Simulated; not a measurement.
## F started on an In site next to In started in the widest void in zincblende InAs, 65 atoms, charge −1

All numbers come from an electronic-structure code (PAW, plane waves, no spin–orbit coupling) at the single k point (¼, ¼, ¼) without its symmetry partners. The atoms were relaxed with PBEsol in a fixed cell; other functionals are single points on those atoms unless said otherwise. The valence top and gap of the host come from its small cell on a dense mesh, with the band extrema sought between the mesh points, lined up by the mean potential, PBEsol gap 0.00 eV, r²SCAN gap 0.14 eV. The charge correction uses an assumed dielectric constant of 15.1.

Relaxed structure:

```
In F As
1.0
    12.17468    0.00000    0.00000
     0.00000   12.17468    0.00000
     0.00000    0.00000   12.17468
In F As
32 1 32
Cartesian
  0.0033 12.1572 0.0463
  12.1581 0.0343 6.1821
  12.1436 6.0602 0.0144
  0.0166 6.0536 6.1482
  6.1041 12.1381 0.0986
  6.1039 12.1507 6.1565
  6.1043 6.0459 0.0502
  3.0679 3.0549 0.0680
  3.0658 3.0195 6.1213
  3.0342 9.1274 0.0193
  2.9493 9.2793 6.1721
  9.1425 3.0095 0.0667
  9.2029 3.0045 6.1702
  9.1609 9.1309 0.0571
  9.1766 9.1090 6.1313
  3.0530 0.0357 3.1088
  3.0359 12.1624 9.1620
  2.8595 6.0394 2.8858
  3.1001 6.0990 9.2194
  9.1281 12.1716 3.0808
  9.1654 12.1612 9.2231
  9.2048 6.0987 3.1254
  9.1616 6.0621 9.2016
  0.0500 3.0556 3.1276
  0.0100 3.0176 9.1867
  12.1403 9.1341 3.0725
  0.0551 9.1181 9.1940
  6.0578 3.0029 3.0976
  6.1471 2.9437 9.3069
  6.2304 9.1847 3.0688
  6.0687 9.1002 9.1965
  6.4749 5.6863 6.5373
  4.8291 6.5909 5.4022
  1.5271 1.5233 1.5648
  1.5502 1.5424 7.6713
  1.4310 7.6686 1.4786
  1.5686 7.5845 7.6509
  7.6149 1.5260 1.5945
  7.6409 1.4923 7.6811
  7.6537 7.5660 1.5708
  7.6814 7.6453 7.7205
  4.5957 4.5767 1.5970
  4.5792 4.4239 7.7908
  4.5438 10.6159 1.6106
  4.5970 10.6598 7.6871
  10.6710 4.5366 1.5873
  10.6911 4.5648 7.6925
  10.6579 10.6768 1.5784
  10.6724 10.6308 7.6869
  4.6015 1.5046 4.6544
  4.5525 1.4534 10.7570
  4.1811 7.9426 4.2258
  4.6063 7.6091 10.7572
  10.6714 1.5091 4.6017
  10.6851 1.5269 10.7325
  10.7165 7.6118 4.6517
  10.6612 7.6108 10.6863
  1.5762 4.5905 4.6437
  1.5392 4.5565 10.6948
  1.4501 10.7204 4.5848
  1.5469 10.6753 10.7116
  7.6846 4.4846 4.5878
  7.6625 4.5588 10.7407
  7.6749 10.6766 4.6675
  7.6073 10.6290 10.7108
```

Chemical potentials μ are those of reference phases of the elements at zero temperature by the same functional (the usual solids, diamond for C, grey Sn, and the molecules H2, N2, O2, F2, Cl2, Br2 and S8).

```csv
functional,E(defect) − E(host) − Σ nμ + q·E_VBM (eV),monopole (eV),alignment (eV),formation energy at E_F = VBM (eV),moment (μB),"wall time, shared host"
PBEsol,-0.14,0.11,-0.03,-0.06,0 (no spin),2.2 min on NVIDIA H100 (relaxation)
r²SCAN,0.61,0.11,-0.03,0.69,0 (no spin),19 s on NVIDIA H100
```

(1) How does the monopole term follow by hand for this cubic cell?

r²SCAN one-electron levels near the gap (the ten most localised at most), from the host's valence top, not corrected for the charge's images:

```tsv
level (eV)	spin	filling	atoms sharing it	element of the atom with most weight
-0.26	both	2.00	46.1	spread
-0.21	both	2.00	48.6	spread
```

The charge may sit partly in a band of the host, at the cell's one k point and not at the band edge; then the formation energy is too high and the charge correction doesn't apply as it stands.

The runs had no spin polarisation though PBEsol leaves holes or close levels at the Fermi level; a state of higher spin may be lower.

All elements are taken at their own reference at once; growth conditions shift these energies, within the limits that competing phases set.

One k point and a cell of this size can leave errors of several tenths of an eV in such numbers.

## Answers

(1) q²·α·e²/(4πε₀)/(2εL) with the Madelung constant α = 2.837 and e²/4πε₀ = 14.40 eV·Å: 1 × 2.837 × 14.40 / (2 × 15.1 × 12.175) = 0.11 eV.
